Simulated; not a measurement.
# BiAu in the rocksalt structure

Method: PBE, scalar-relativistic; no spin polarisation; PAW, 420 eV, Γ-centred 10×10×10 mesh, 0.05 eV Gaussian smearing; PAW files: the program's generated set soft_2.

```
Au Bi
1.0
     0.00000    2.96974    2.96974
     2.96974    0.00000    2.96974
     2.96974    2.96974    0.00000
Au Bi
1 1
Direct
  0.50000 0.50000 0.50000
  0.00000 0.00000 0.00000
```

The start was a prototype's sites filled with these elements, not a measured cell.

The geometry was relaxed with PBE and stays fixed; the gap of the first row includes a band path, the others are on their meshes. A negative pressure means that the level wants a smaller cell.

```
                       level    k-mesh  gap (eV)  P (GPa)  rough cost (core-min)
                         PBE  10×10×10     metal      0.1                      –
PBE with spin–orbit coupling  10×10×10     metal      0.3                   0.22
                         LDA  10×10×10     metal     -6.2                   0.03
                      PBEsol  10×10×10     metal     -4.0                   0.03
```

(1) What do the gap and the pressure become under r²SCAN (10×10×10, 500 eV)?

Answer:

(1) Gap zero (metallic), pressure -2.2 GPa; cost of the order of 5 core-seconds.

**Reading the ladder.**

To first order a pressure P at this geometry moves the equilibrium volume by ΔV/V ≈ P/B0, with B0 = 72 GPa from PBE's equation of state: PBE with spin–orbit coupling 0.29/71.5 = +0.4 %, about 26.3 Å³/atom; r²SCAN −2.19/71.5 = −3.1 %, about 25.4 Å³/atom; PBEsol −4.04/71.5 = −5.6 %, about 24.7 Å³/atom; LDA −6.17/71.5 = −8.6 %, about 23.9 Å³/atom (from 26.19). These are estimates, not relaxations, and those over 6 % overshoot where the cell shrinks, since it stiffens.

The pressures rise from LDA over PBEsol to PBE. The gradient terms favour an uneven density and so weaken the binding; PBEsol's are smaller than PBE's, and LDA has none.

Pressures are a third of the stress tensor's trace; costs are rough, on shared cores (Intel(R) Xeon(R) 6975P-C (Granite Rapids)).
